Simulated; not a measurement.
**CdO: relaxed-ion elastic tensor**

Computed with DFT PBE, scalar-relativistic, plane waves, PAW. Cutoff 420 eV, 6×6×6 k-points (Γ-centred), fixed occupations. No spin polarisation.

The cell, relaxed at this level:
```yaml
crystal:
  lattice:
    - [6.28769, 0.00000, 0.00000]
    - [0.00000, 6.28769, 0.00000]
    - [0.00000, 0.00000, 6.28769]
  atoms:
    - { symbol: Cd, position: [0.50000, 0.00000, 0.75000] }
    - { symbol: Cd, position: [0.75000, 0.50000, 0.00000] }
    - { symbol: Cd, position: [0.00000, 0.75000, 0.50000] }
    - { symbol: Cd, position: [0.50000, 0.00000, 0.25000] }
    - { symbol: Cd, position: [0.25000, 0.50000, 0.00000] }
    - { symbol: Cd, position: [0.00000, 0.25000, 0.50000] }
    - { symbol: O, position: [0.00000, 0.50000, 0.75000] }
    - { symbol: O, position: [0.75000, 0.00000, 0.50000] }
    - { symbol: O, position: [0.50000, 0.75000, 0.00000] }
    - { symbol: O, position: [0.00000, 0.50000, 0.25000] }
    - { symbol: O, position: [0.25000, 0.00000, 0.50000] }
    - { symbol: O, position: [0.50000, 0.25000, 0.00000] }
```

The structure comes from a generated guess, relaxed at this level; another structure or a mixture of phases may lie lower.

(1) Give the relaxed-ion elastic constants (GPa, Voigt order xx yy zz yz xz xy, on the Cartesian axes of the cell above).

(2) Is the crystal stable against homogeneous strain?

(3) And the moduli of a polycrystal (Hill averages)?

Answers

(1)
```
108.7  57.9  57.9   0.0   0.0   0.0
 57.9 108.7  57.9   0.0   0.0   0.0
 57.9  57.9 108.7   0.0   0.0   0.0
  0.0   0.0   0.0   9.2   0.0   0.0
  0.0   0.0   0.0   0.0   9.2   0.0
  0.0   0.0   0.0   0.0   0.0   9.2
```

(2) Yes: the least eigenvalue of the tensor is 9.2 GPa.

(3) B = 75 GPa, G = 14 GPa, E = 40 GPa, ν = 0.41.

Cost: the PBE elastic-constant run behind this (12 atoms in its input) needed 12 min (wall time) on one thread of Intel Xeon 6975P-C (Granite Rapids), with a peak memory of 1.2 GiB. The command was `dft run input.yaml --threads 1 --pin off --max-ram 2560MiB --backend cpu --events-out ev --progress --plain --runs-dir out`. The host was shared, and the program was a development build.
